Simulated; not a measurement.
**Kick test of a cell of Al3Cu**

The structure comes from a generated guess, relaxed at this level; another structure or a mixture of phases may lie lower.

These are results of DFT PBE, scalar-relativistic, plane waves, PAW, not measurements. Cutoff 420 eV; k points 12×12×12 on the computed 4-atom cell (Γ-centred); Gaussian smearing, width 0.10 eV; no spin polarisation.

The cell below (4 atoms, space group Pm-3m (No. 221)) is relaxed within its symmetry.

```xyz
4
Lattice="3.9289 0.0000 0.0000 0.0000 3.9289 0.0000 0.0000 0.0000 3.9289" Properties=species:S:1:pos:R:3 pbc="T T T"
Al    1.9644    0.0000    0.0000
Al    0.0000    1.9644    0.0000
Al    0.0000    0.0000    1.9644
Cu    1.9644    1.9644    1.9644
```

For the test a repeat of it with 8 atoms (edges 3.93, 3.93, 7.86 Å) was strained at random (σ = 1.5 % a component), the atoms were moved at random (σ = 0.10 Å), and all was relaxed again on a coarse 6×6×4 mesh (in the run’s order of axes) with 0.20 eV smearing, with no symmetry imposed.

Question: What happens?

Answer: It returns, within 1 meV/atom of the unmoved cell on that mesh and with the same symmetry when read at 0.1 Å (C2/m at 0.01 Å, so small strains and shifts remain). No instability shows in this cell; modes of other wave vectors, which need another repeat, aren't tested.

Wall time of the runs, where recorded: PBE single point (8 atoms), 8.3 s; PBE cell relaxation (2 runs, 4 to 8 atoms), 21 s to 3.5 min each. They ran on one thread of Arm Neoverse V1. Launch command: `dft run input.yaml --threads 1 --pin off --max-ram 2560MiB --backend cpu --events-out ev --progress --plain --runs-dir out`. This isn't a like-for-like benchmark. The hosts were shared with other jobs. The program was a development build.
